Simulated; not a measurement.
A plane-wave DFT run (scalar-relativistic PAW potentials unless the input names others): input and command.

```yaml
crystal:
  lattice:
    - [-1.8302882501, 1.8302882501, 5.1751123076]
    - [1.8302882501, -1.8302882501, 5.1751123076]
    - [1.8302882501, 1.8302882501, -5.1751123076]
  atoms:
    - { symbol: Sr, position: [0.0, 0.0, 0.0] }
    - { symbol: Pt, position: [0.7173791023, 0.7173791023, 0.0] }
    - { symbol: Pt, position: [0.2826208977, 0.2826208977, 0.0] }
basis:
  ecutwfc: 420
kpoints:
  mp_grid: { grid: [16, 15, 17] }
hamiltonian:
  xc: pbe
scf:
  occupations: { method: gaussian, width: 0.1 }
  max_iter: 80
output:
  forces: true
  eigenvalues: true
  stress: true
```

```bash
dft run input.yaml --threads 1 --pin off --max-ram 2560MiB --backend cpu --events-out ev --progress --plain --runs-dir out
```

Abridged log:
```
Warning: crystal.symmetry: narrowed to the stabiliser of the k-point mesh — unitary ops 16 → 2; excluded 14 operations that carry a point of the 16×15×17 mesh (shift [0, 0, 0]) off the mesh (the run samples exactly the mesh kpoints.mp_grid names, as under crystal.symmetry.detect: false, and its converged state has the mesh's symmetry, not the crystal's; ε∞, the Born charges and the force constants of a linear response (`dielectric:` by the response, `phonons.method: dfpt`) are averaged over those of the crystal's operations that the state keeps within a tolerance, where `mesh_tensors`, `unaver ...
Pseudopotentials: kind: paw
Pseudopotential: Sr, paw, valence charge 10, recommended cutoff 420 eV (normal)
Pseudopotential: Pt, paw, valence charge 18, recommended cutoff 420 eV (normal)
Functional definition: PBE
Crystal: 3 atoms, lattice volume = 69.346 Å³
Basis set: ecut = 420 eV, 1349 PW (Γ), FFT grids on a1+a3, a2+a3, a3, exchange–correlation on 50×50×80 points (8 copies of the dense FFT grid, shifted against one another)
Bands: 28, of which v1, the nominal top of the filled ones, is band 23 counted from 1 (22 counted from 0)
Symmetry: 2 space group operations
k-points: 2041 of 4080
Initial density: superposition of atomic densities (neutral atoms: chi_scale 0, normalization atom), corrected by the library's trained network
Initial wavefunctions: pseudopotential atomic-orbital guess
Functional: x = pbe(κ = 0.804, μ = 0.21951497), c = pbe(β = 0.06672455)
SCF iter   1: F=—  HF=-28591.514774 eV  |F-HF|=—  |Δ(HF+E_count)|=         —  Δρ=7.90e-3  dr2=3.94e-2  ethr=1.77e-3  ⟨swp⟩=7.0  Hψ=279882  notcnv=0
SCF iter   2: F=—  HF=-28591.515341 eV  |F-HF|=—  |Δ(HF+E_count)|=   5.67e-4  Δρ=3.99e-3  dr2=6.20e-3  ethr=8.56e-5  ⟨swp⟩=1.6  Hψ=77959  notcnv=0
SCF iter   3: F=—  HF=-28591.514376 eV  |F-HF|=—  |Δ(HF+E_count)|=   9.65e-4  Δρ=9.34e-4  dr2=1.27e-3  ethr=1.35e-5  ⟨swp⟩=2.4  Hψ=96923  notcnv=0
SCF iter   4: F=—  HF=-28591.514251 eV  |F-HF|=—  |Δ(HF+E_count)|=   1.26e-4  Δρ=4.05e-4  dr2=3.41e-4  ethr=2.76e-6  ⟨swp⟩=1.0  Hψ=56227  notcnv=0
SCF iter   5: F=—  HF=-28591.514185 eV  |F-HF|=—  |Δ(HF+E_count)|=   6.60e-5  Δρ=1.03e-4  dr2=1.91e-5  ethr=7.42e-7  ⟨swp⟩=1.5  Hψ=59272  notcnv=0
SCF iter   6: F=—  HF=-28591.514166 eV  |F-HF|=—  |Δ(HF+E_count)|=   1.83e-5  Δρ=3.32e-5  dr2=2.47e-6  ethr=4.16e-8  ⟨swp⟩=1.9  Hψ=63617  notcnv=0
SCF iter   7: F=—  HF=-28591.514166 eV  |F-HF|=—  |Δ(HF+E_count)|=   3.25e-7  Δρ=9.52e-6  dr2=1.12e-7  ethr=5.37e-9  ⟨swp⟩=2.1  Hψ=73748  notcnv=0
SCF iter   8: F=-28591.514166 eV  HF=-28591.514166 eV  |F-HF|=6.55e-10  |Δ(HF+E_count)|=   2.05e-9  Δρ=1.95e-6  dr2=3.05e-9  ethr=2.17e-10  ⟨swp⟩=7.6  Hψ=235168  notcnv=0
SCF 1 converged in 8 iterations: F = -28591.514166 eV  dr2 = 3.05e-9
SCF converged after 8 iterations
Free energy (F): -28591.514166 eV
Harris-Foulkes:  -28591.514166 eV  (|F-HF|=6.55e-10)
Internal energy: -28591.506435 eV  (E = F + TS)
E sigma→0 (E₀):  -28591.510300 eV
Entropy (-TS):   -0.007731 eV (-2.577 meV/atom)
Fermi energy:    13.895408 eV
--- Forces (eV/Å), atoms counted from 1 ---
  atom   1  Sr     0.00000000     0.00000000     0.00000000
  atom   2  Pt    -0.00022721     0.00029219     0.00526478
  atom   3  Pt     0.00022721    -0.00029219    -0.00526478
--- Stress (GPa, compression-positive) ---
        0.039874       0.012635      -0.001302
        0.012635       0.047897      -0.002985
       -0.001302      -0.002985       0.007222
  P = ⅓ Tr σ = 0.0317 GPa (0.317 kbar)
```

One setting here is unusual or wrong in general: a mesh that breaks the symmetry (kpoints.mp_grid.grid: [16, 16, 16] → [16, 15, 17]). For this cell it did little harm to the result: the run converged in 8 SCF iterations with an energy at zero smearing 0.02 meV/atom above the reference's, pressure 0.03 GPa, largest force 0.005 eV/Å, no gap on the mesh. The program drops the symmetry operations that the mesh breaks, which leaves more k-points to solve, 2041 here. A reference run on usual settings, whose relaxation ended at this geometry, converged, and the end of its own relaxation has pressure 0.00 GPa, largest force 0.000 eV/Å, no gap on the mesh.

Time: 2.3 min on 1 thread of Arm Neoverse V2, on a shared host, peak memory 2.3 GiB.